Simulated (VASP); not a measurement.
## CrTe in VASP: the effect of Hubbard term

Crystal: CrTe.

```
CELL_PARAMETERS angstrom
3.55919 0.00000 0.00000
0.00000 3.55919 0.00000
0.00000 0.00000 3.55919
ATOMIC_POSITIONS crystal
Cr 0.00000 0.00000 0.00000
Te 0.50000 0.50000 0.50000
```

The cell comes from a database or a generator and needn't be the stable form of this composition.

Alike in all runs:

| Property | Result |
| --- | --- |
| Program | VASP 6.6.1 |
| Task | density of states |
| Functional | LDA |
| Potentials or basis | VASP PAW LDA potentials, release 64 (Cr_pv, Te) |
| Cutoff | 520 eV |
| k mesh | 6 × 6 × 6 |
| Occupations | fermi-dirac, width 0.05 eV |
| Spin | collinear spin, ferromagnetic start |
| Starting moments | [3.0, 0.0] μB |
| k mesh for the DOS | 9 × 9 × 9 |
| Occupations for the DOS | tetrahedron |
| Further INCAR settings | ALGO = Normal; EDIFF = 1e-06 |

| Hubbard term | moment (μB) |
| --- | --- |
| none | ? |
| Cr d U = 2 eV | 4.05 |
| Cr d U = 3 eV | 4.07 |
| Cr d U = 4 eV | 4.11 |
| Cr d U = 5 eV | 4.15 |
| Cr d U = 6 eV | 4.20 |
| Cr d U = 8 eV | 4.31 |

Q: What does the run with Hubbard term none give?

A: Moment 3.82 μB.

Worked out: A parabola through the other rows of the moment, of slope 0.0119 μB per eV there, extrapolates to 4.01 μB, against the run's 3.82.

Caveats: a cell with one magnetic atom can't hold antiferromagnetic order, which such compounds often take; the U is typed as a test and isn't derived for this compound (some runs).

Time and hardware: 6 timed runs behind this (inputs of 2 atoms) needed 54 to 62 s of wall time each (median 57 s), on one MPI rank of AMD EPYC 7R43 (Zen 3). Launch command: `mpirun -np 1 vasp_std > vasp.out`. The hosts were shared with other jobs, which can slow a run.
